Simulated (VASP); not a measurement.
# CdTe (F-43m) in VASP: further runs

Runs on CdTe. Level: PBE. Tasks: single point.

Everything below comes from runs of VASP 6.6.1. Logs are shortened: lines on timing, memory, paths and dates and some standing lists are left out, and cuts for length are marked.

**Measured values to compare with.**

A printed reference work, data compilation reports, for a bulk crystal of CdTe at 0 K: band gap 1.607 eV.

How close the calculation comes is told below.

## Step 1: The cell of the first run

The structure is cubic, space group F-43m (No. 216). The conventional cell has a = 6.620 Å, b = 6.620 Å, c = 6.620 Å, α = 90.00°, β = 90.00°, γ = 90.00°. Cd (site symmetry -43m) has 4 Te at 2.87 Å within 3.8 Å. Within 3.8 Å of Te (site symmetry -43m) lie 4 Cd at 2.87 Å.

## Step 2: Single point, PBE

Input file INCAR:

```
SYSTEM = CdTe
ALGO = Normal
EDIFF = 1E-6
ENCUT = 500
GGA = PE
GGA_COMPAT = .False.
ISIF = 2
ISMEAR = 0
LASPH = .True.
LCHARG = .False.
LREAL = .False.
LWAVE = .False.
NBANDS = 16
NELM = 120
PREC = Accurate
SIGMA = 0.02
```

Input file KPOINTS:

```
k-points
0
Gamma
  8 8 8
  0 0 0
```

Input file POSCAR:

```
CdTe
1.0
    0.0000000000      3.3101293195      3.3101293195
    3.3101293195      0.0000000000      3.3101293195
    3.3101293195      3.3101293195      0.0000000000
Cd Te
1 1
Direct
    0.0000000000      0.0000000000      0.0000000000
    0.2500000000      0.2500000000      0.2500000000
```

Potentials or basis: VASP PAW PBE potentials, release 64 (Cd, Te).

The run is started by

```bash
$ cat potpaw_PBE.64/Cd/POTCAR potpaw_PBE.64/Te/POTCAR > POTCAR
$ mpirun -np 1 vasp_std > vasp.out
```

OUTCAR:

```text
SYSTEM = CdTe
   EDIFF = 1E-6
   ENCUT = 500
   GGA = PE
   ISIF = 2
   ISMEAR = 0
   LASPH = .True.
   LREAL = .False.
   NELM = 120
   PREC = Accurate

 ion  position               nearest neighbor table
   1  0.000  0.000  0.000-   2 2.87   2 2.87   2 2.87   2 2.87
   2  0.250  0.250  0.250-   1 2.87   1 2.87   1 2.87   1 2.87

  LATTYP: Found a face centered cubic cell.
 ALAT       =     6.6202586390

  Lattice vectors:

 A1 = (   0.0000000000,   3.3101293195,   3.3101293195)
 A2 = (   3.3101293195,   0.0000000000,   3.3101293195)
 A3 = (   3.3101293195,   3.3101293195,   0.0000000000)

Analysis of symmetry for initial positions (statically):
=====================================================================
 Subroutine PRICEL returns:
 Original cell was already a primitive cell.

 Routine SETGRP: Setting up the symmetry group for a
 face centered cubic supercell.

 Subroutine GETGRP returns: Found 24 space group operations
 (whereof 24 operations were pure point group operations)
 out of a pool of 48 trial point group operations.

The static configuration has the point symmetry T_d .

Analysis of symmetry for dynamics (positions and initial velocities):
=====================================================================
 Subroutine PRICEL returns:
 Original cell was already a primitive cell.

 Routine SETGRP: Setting up the symmetry group for a
 face centered cubic supercell.

 Subroutine GETGRP returns: Found 24 space group operations
 (whereof 24 operations were pure point group operations)
 out of a pool of 48 trial point group operations.

The dynamic configuration has the point symmetry T_d .

 Subroutine INISYM returns: Found 24 space group operations
 (whereof 24 operations are pure point group operations),
 and found     1 'primitive' translations

----------------------------------------------------------------------------------------

                                     Primitive cell

  volume of cell :      72.5379

  direct lattice vectors                    reciprocal lattice vectors
     0.000000000  3.310129320  3.310129320    -0.151051500  0.151051500  0.151051500
     3.310129320  0.000000000  3.310129320     0.151051500 -0.151051500  0.151051500
     3.310129320  3.310129320  0.000000000     0.151051500  0.151051500 -0.151051500

  length of vectors
     4.681229777  4.681229777  4.681229777     0.261628873  0.261628873  0.261628873

  position of ions in fractional coordinates (direct lattice)
[... 79 lines left out ...]
   EDIFF  = 0.1E-05   stopping-criterion for ELM
   LREAL  =      F    real-space projection
   EDIFFG = 0.1E-04   stopping-criterion for IOM
   NSW    =      0    number of steps for IOM
   IBRION =     -1    ionic relax: 0-MD 1-quasi-New 2-CG
   NFREE  =      0    steps in history (QN), initial steepest desc. (CG)
   ISIF   =      2    stress and relaxation
   ISYM   =      2    0-nonsym 1-usesym 2-fastsym
   POTIM  = 0.5000    time-step for ionic-motion
   TEBEG  =    0.0;   TEEND  =   0.0 temperature during run
   PSTRESS=    0.0 pullay stress
   NELECT =      18.0000    total number of electrons
   NUPDOWN=      -1.0000    fix difference up-down
   EMIN   =  10.00;   EMAX   =-10.00  energy-range for DOS
   EFERMI =   0.00;   METHOD = LEGACY
   ISMEAR =     0;   SIGMA  =   0.02  broadening in eV -4-tet -1-fermi 0-gaus
   EFERMI_NEDOS =   21; number of points for ismear=-14 and -15
   IALGO  =     38    algorithm
   IMIX   =      4    mixing-type and parameters
     AMIX     =   0.40;   BMIX     =  1.00
     AMIX_MAG =   1.60;   BMIX_MAG =  1.00
  volume/ion in A,a.u.               =      36.27       244.75
  Fermi-wavevector in a.u.,A,eV,Ry     =   1.028752  1.944059 14.399464  1.058331
  Thomas-Fermi vector in A             =   2.162765
   LORBIT       =      0    0 simple, 1 ext, 2 COOP (PROOUT), +10 PAW based schemes
   GGA     = PE    functional components
   LHFCALC =     F    Hartree Fock is set to
   AEXX    =    0.0000 exact exchange contribution
   IVDW    =     0    specifies the selected vdW correction
   LEPSILON=     F    determine dielectric tensor
   LRPA    =     F    only Hartree local field effects (RPA)
 non-spin polarized calculation
 Gauss-broadening in eV      SIGMA  =   0.02
  energy-cutoff  :      500.00
  volume of cell :       72.54
 maximum number of plane-waves:      1862
 NGX is ok and might be reduce to    36

 number of electron      18.0000006 magnetization

 Free energy of the ion-electron system (eV)
  ---------------------------------------------------
  ext. energy  EPLUGINS =         0.00000000
  ---------------------------------------------------
  free energy    TOTEN  =        -4.81207528 eV

  energy without entropy =       -4.81207528  energy(sigma->0) =       -4.81207528

 E-fermi :   1.8928     XC(G=0):  -8.3051

 val. band max:        1.7892381235   @ k =   0.0000   0.0000   0.0000
 cond. band min:       2.3693498124   @ k =   0.0000   0.0000   0.0000
 fundamental gap:      0.5801116889
 Fermi energy:         1.8928459707

 k-point     1 :       0.0000    0.0000    0.0000
  band No.  band energies     occupation
      1      -9.0400      2.00000
      2      -6.2974      2.00000
      3      -6.2974      2.00000
      4      -6.2974      2.00000
      5      -6.0813      2.00000
      6      -6.0813      2.00000
[... 433 lines left out ...]
      3      -6.2139      2.00000
      4      -6.0931      2.00000
      5      -6.0762      2.00000
      6      -5.6977      2.00000
[... 8 lines left out ...]
     15      11.7968      0.00000
     16      12.2285      0.00000

 [... further k-points ...]

------------------------ aborting loop because EDIFF is reached ----------------------------------------

  FORCE on cell =-STRESS in cart. coord.  units (eV):
  Direction    XX          YY          ZZ          XY          YZ          ZX
  --------------------------------------------------------------------------------------
  -------------------------------------------------------------------------------------
  Total        0.0366410      0.0366410      0.0366410     -0.0000000     -0.0000000      0.0000000
  in kB        0.8093075      0.8093075      0.8093075     -0.0000000     -0.0000000      0.0000000
  external PRESSURE =       0.8093075 kB  Pullay stress =       0.0000000 kB

 VOLUME and BASIS-vectors are now :
 -----------------------------------------------------------------------------
  energy-cutoff  :      500.00
  volume of cell :       72.54
      direct lattice vectors                 reciprocal lattice vectors
     0.000000000  3.310129320  3.310129320    -0.151051500  0.151051500  0.151051500
     3.310129320  0.000000000  3.310129320     0.151051500 -0.151051500  0.151051500
     3.310129320  3.310129320  0.000000000     0.151051500  0.151051500 -0.151051500

 POSITION                                       TOTAL-FORCE (eV/Angst)
 -----------------------------------------------------------------------------------
      0.00000      0.00000      0.00000         0.000000      0.000000      0.000000
      1.65506      1.65506      1.65506        -0.000000     -0.000000     -0.000000
 -----------------------------------------------------------------------------------
    total drift:                               -0.000000     -0.000000     -0.000000

  FREE ENERGIE OF THE ION-ELECTRON SYSTEM (eV)
  ---------------------------------------------------
  free  energy   TOTEN  =        -4.8120752755 eV

  energy  without entropy=       -4.8120752755  energy(sigma->0) =       -4.81207528
```

OSZICAR:

```text
N       E                     dE             d eps       ncg     rms          rms(c)
DAV:   1     0.969640259027E+02    0.96964E+02   -0.79490E+03   936   0.931E+02
DAV:   2    -0.158365928915E+01   -0.98548E+02   -0.94228E+02  1128   0.230E+02
DAV:   3    -0.501305527189E+01   -0.34294E+01   -0.34257E+01  1104   0.446E+01
DAV:   4    -0.504673941752E+01   -0.33684E-01   -0.33683E-01  1400   0.388E+00
DAV:   5    -0.504681802073E+01   -0.78603E-04   -0.78603E-04  1224   0.177E-01    0.493E+00
DAV:   6    -0.482560078971E+01    0.22122E+00   -0.37847E-01  1096   0.697E+00    0.413E+00
DAV:   7    -0.481066711347E+01    0.14934E-01   -0.10131E-01  1128   0.202E+00    0.163E+00
DAV:   8    -0.481162727471E+01   -0.96016E-03   -0.97096E-03  1016   0.110E+00    0.438E-01
DAV:   9    -0.481197809720E+01   -0.35082E-03   -0.96995E-04  1112   0.309E-01    0.933E-02
DAV:  10    -0.481203339015E+01   -0.55293E-04   -0.10633E-04  1152   0.996E-02    0.542E-02
DAV:  11    -0.481207619437E+01   -0.42804E-04   -0.81458E-05  1056   0.527E-02    0.364E-02
DAV:  12    -0.481207527554E+01    0.91883E-06   -0.31485E-06  1136   0.128E-02
   1 F= -.48120753E+01 E0= -.48120753E+01  d E =-.146338E-15
```

Run time: 27 s. Hardware: 1 thread of Intel Xeon (Emerald Rapids), shared host; peak memory 0.22 GiB.

Results:

| Property | Result |
| --- | --- |
| Free energy | -4.8121 eV |
| Pressure | 0.1 GPa |
| Band gap on the k mesh | 0.58 eV |

Caveat: semilocal functionals underestimate gaps, and a narrow one can read as zero; spin-orbit coupling is left out, which moves the levels of the heavy elements.

## Step 3: Single point, PBE

Input file INCAR:

```
SYSTEM = CdTe
PREC     = Accurate       ! precision mode
ENCUT    = 500            ! plane-wave cutoff, eV
EDIFF    = 1E-6           ! SCF threshold, eV
ISMEAR   = 0              ! smearing method
SIGMA    = 0.02           ! smearing width, eV
LREAL    = .FALSE.        ! projectors in reciprocal space
LASPH    = .TRUE.         ! aspherical terms in the spheres
NELM     = 120            ! most SCF steps
ALGO     = Normal         ! electronic algorithm
ISIF     = 2              ! what is computed and relaxed
LWAVE    = .FALSE.        ! write WAVECAR
LCHARG   = .FALSE.        ! write CHGCAR
GGA      = PE             ! functional
NBANDS   = 16             ! bands
GGA_COMPAT= .FALSE.
```

Input file KPOINTS:

```
regular mesh
0
G
  10 10 10
  0 0 0
```

POSCAR is that of step 2.

Potentials or basis: VASP PAW PBE potentials, release 64 (Cd, Te).

The run is started by

```bash
$ cat potpaw_PBE.64/Cd/POTCAR potpaw_PBE.64/Te/POTCAR > POTCAR
$ mpirun -np 1 vasp_std > vasp.out
```

It took 48 s on 1 thread of Intel Xeon 8481C, shared host; peak memory 0.23 GiB.

It converged, with:

```
Free energy            : -4.8128 eV
Pressure               : 0.1 GPa
Band gap on the k mesh : 0.58 eV
```

Levels at points of the mesh, in eV from the valence-band top:
| k point | band 5 | band 6 | band 7 | band 8 | band 9 | band 10 | band 11 | band 12 | band 13 | band 14 |
| --- | --- | --- | --- | --- | --- | --- | --- | --- | --- | --- |
| (0.00, 0.00, 0.00) | -7.87 | -7.87 | 0.00 | 0.00 | 0.00 | 0.58 | 4.64 | 4.64 | 4.64 | 7.37 |
| (0.50, 0.00, 0.00) | -7.86 | -7.57 | -4.07 | -0.69 | -0.69 | 1.75 | 5.21 | 5.21 | 7.01 | 8.43 |
| (0.50, 0.50, 0.00) | -7.84 | -7.45 | -4.01 | -1.66 | -1.66 | 2.67 | 2.74 | 8.51 | 8.81 | 8.81 |

Caveat: semilocal functionals underestimate gaps, and a narrow one can read as zero; spin-orbit coupling is left out, which moves the levels of the heavy elements.

## Step 4: Comparison with measurements

Step 2. Measured gap of CdTe: 1.607 eV (0 K; a printed reference work, data compilation). This calculation gives 0.58 eV (-1.03 eV). So large a miss can be the level of theory's own, or it may mean another phase, state or a wrong row. Spin-orbit coupling on Cd, Te is left out. The value is that of PBE, without temperature or zero-point motion. Semilocal functionals fall short of measured gaps as a rule.

Step 3. Measured gap of CdTe: 1.607 eV (0 K; a printed reference work, data compilation). This calculation gives 0.58 eV (-1.03 eV). So large a miss can be the level of theory's own, or it may mean another phase, state or a wrong row. Spin-orbit coupling on Cd, Te is left out. The value is that of PBE, without temperature or zero-point motion. Semilocal functionals fall short of measured gaps as a rule.
